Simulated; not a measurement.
**Polymorphs of BIr₃Pd**

Theory: DFT PBE, scalar-relativistic, plane waves, PAW. All cells share a 420 eV cutoff and Γ-centred k meshes spaced at most about 0.3 Å⁻¹ (about 0.25 or finer for metals, 2π included). Spin is collinear in cells that carry moments; the others ran without spin or lost their moments.

The zero of energy is the elements' standard structures at the same level; no fitted shifts are applied.

All energies are static (0 K, no zero-point motion). Larger cells and other orderings weren't all tried, so the list isn't exhaustive. Spin–orbit coupling, which can matter for Ir, is left out. Another magnetic order may lie lower.

Invented guesses were relaxed alike, and ends that match in structure, energy and magnetic state were merged. ΔE counts from the first row. Coordination counts Ir or Pd atoms around B (for each partner element, those within 1.25 times its shortest distance or 1.15 times the sum of covalent radii, where it is the nearest in units of that sum or under 1.3; a plus sign parts groups by distance over the sum of covalent radii; the shortest distance is added where it exceeds 1.18 times the sum of covalent radii). The ends were matched against large subsets of the Crystallography Open Database and the Materials Project, so a missing match doesn't prove that a structure is unreported.

```json
{"#": "1", "reached from": "random cell", "type and space group": "P4/mmm (No. 123)", "atoms": "5", "Å³/atom": "13.5", "coordination": "B 6", "ΔE (meV/atom)": "0", "gap on mesh (eV)": "0.00", "moments": "none", "in databases": "no match"}
{"#": "2", "reached from": "Fe3RhN type (Pm-3m)", "type and space group": "antiperovskite, Pm-3m (No. 221)", "atoms": "5", "Å³/atom": "13.8", "coordination": "B 6", "ΔE (meV/atom)": "102", "gap on mesh (eV)": "0.00", "moments": "none", "in databases": "no match"}
{"#": "3", "reached from": "random cell", "type and space group": "P6/mmm (No. 191)", "atoms": "5", "Å³/atom": "17.3", "coordination": "B 2+6", "ΔE (meV/atom)": "853", "gap on mesh (eV)": "0.00", "moments": "none", "in databases": "no match"}
{"#": "4", "reached from": "Na3ClO type (Pm-3m)", "type and space group": "antiperovskite, Pm-3m (No. 221)", "atoms": "5", "Å³/atom": "21.3", "coordination": "B 12 from 3.4 Å", "ΔE (meV/atom)": "2853", "gap on mesh (eV)": "0.00", "moments": "parallel, 0.7 μB", "in databases": "no match"}
```

The lowest: Space group P4/mmm (No. 123), tetragonal, a = 3.018 Å, c = 7.415 Å. B has 2 Ir at 2.03 Å and 4 Pd at 2.13 Å; Pd is surrounded by 4 B at 2.13 Å, 8 Ir at 2.95 Å and 4 Pd at 3.02 Å; Ir on a site of symmetry 4mm has 1 B at 2.03 Å, 4 Ir at 2.71 Å, 4 Pd at 2.95 Å and 4 Ir at 3.02 Å; Ir on a site of symmetry 4/mmm has 8 Ir at 2.71 Å and 4 Ir at 3.02 Å. Its energy over the elements is +0.15 eV/atom. The separate elements lie lower, so it is unstable against them. An observed structure of this formula, if there is one, may be missing.

```yaml
crystal:
  lattice:
    - [3.01754, 0.00000, 0.00000]
    - [0.00000, 3.01754, 0.00000]
    - [0.00000, 0.00000, 7.41525]
  atoms:
    - { symbol: B, position: [0.50000, 0.50000, 0.00000] }
    - { symbol: Pd, position: [0.00000, 0.00000, 0.00000] }
    - { symbol: Ir, position: [0.50000, 0.50000, 0.27376] }
    - { symbol: Ir, position: [0.50000, 0.50000, 0.72624] }
    - { symbol: Ir, position: [0.00000, 0.00000, 0.50000] }
```

The second: Space group Pm-3m (No. 221), cubic, a = 4.104 Å. B is surrounded by 6 Ir at 2.05 Å; Pd is surrounded by 12 Ir at 2.90 Å; around Ir lie 2 B at 2.05 Å, 4 Pd at 2.90 Å and 8 Ir at 2.90 Å. Counting Ir or Pd atoms around B, the first and the second both have B 6. Cells relaxed within their symmetry can be saddle points.

```
B Pd Ir
1.0
     4.10441    0.00000    0.00000
     0.00000    4.10441    0.00000
     0.00000    0.00000    4.10441
B Pd Ir
1 1 3
Direct
  0.50000 0.50000 0.50000
  0.00000 0.00000 0.00000
  0.00000 0.50000 0.50000
  0.50000 0.50000 0.00000
  0.50000 0.00000 0.50000
```

Some candidate types were left out of the draw beforehand, so a known form may be missing.
